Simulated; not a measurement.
# Zone-centre phonons of BeZn2N2: input and output

These are results of DFT PBE, scalar-relativistic, plane waves, PAW, not measurements.

It can be run as:
```bash
dft run input.yaml --threads 1 --pin off --backend cpu --events-out ev --progress --plain --runs-dir out  # memory cap (--max-ram) not shown
```

Input (bare energies are in eV):
```yaml
crystal:
  lattice:
    - [3.1409230632, 0.0, 0.0]
    - [-1.5704615316, 2.7201191641, 0.0]
    - [0.0, 0.0, 5.853516273]
  atoms:
    - { symbol: Be, position: [0.0, 0.0, 0.5] }
    - { symbol: Zn, position: [0.6666666667, 0.3333333333, 0.1731941901] }
    - { symbol: Zn, position: [0.3333333333, 0.6666666667, 0.8268058099] }
    - { symbol: "N", position: [0.6666666667, 0.3333333333, 0.6840201802] }
    - { symbol: "N", position: [0.3333333333, 0.6666666667, 0.3159798198] }
basis:
  ecutwfc: 420
kpoints:
  mp_grid: { grid: [15, 15, 6] }
hamiltonian:
  xc: pbe
scf:
  occupations: { method: fermi_dirac, width: 0.15 }
output:
  eigenvalues: true
phonons:
  method: dfpt
  eigenvectors: true
```

Results section of the output:
```
--- Phonons (Γ-DFPT): 6 representative perturbations + reference, on 368 of 1350 k-points (Σ response iterations 21) ---
  k mesh reduced under 2 symmetry operations, with k and −k counted as one. Each operation leaves every solved perturbation unchanged. A smaller set is not used because it would not reduce the number of displacements ...
  ASR residual: 3.500e-5 → 0.000e0 eV/Å²; symmetrization residual: 1.981e-5 eV/Å²
  ASR residual per site (eV/Å²): 3.50e-5 9.32e-6 9.32e-6 5.11e-6 5.11e-6
  Γ frequencies (cm⁻¹): -312.40 -312.40 0.00 0.00 0.00 80.97 80.97 90.17 176.52 386.70 386.70 390.24 390.24 430.86 464.98
  non-analytic LO–TO correction: not included (Born effective charges unavailable; polar crystals: no LO–TO splitting at Γ)
```

Its imaginary modes show that this cell, built by swapping an element in a database structure, isn't a minimum of the energy. In a metal, frequencies and elastic constants depend on the k mesh and the smearing, soft modes and shear constants most. A semilocal functional can close a gap that the real compound has.

Negative frequencies stand for imaginary ones: the cell is unstable against these modes.

The PBE phonon run behind this took 4.8 min on one thread (processor not recorded). The program was a development build.
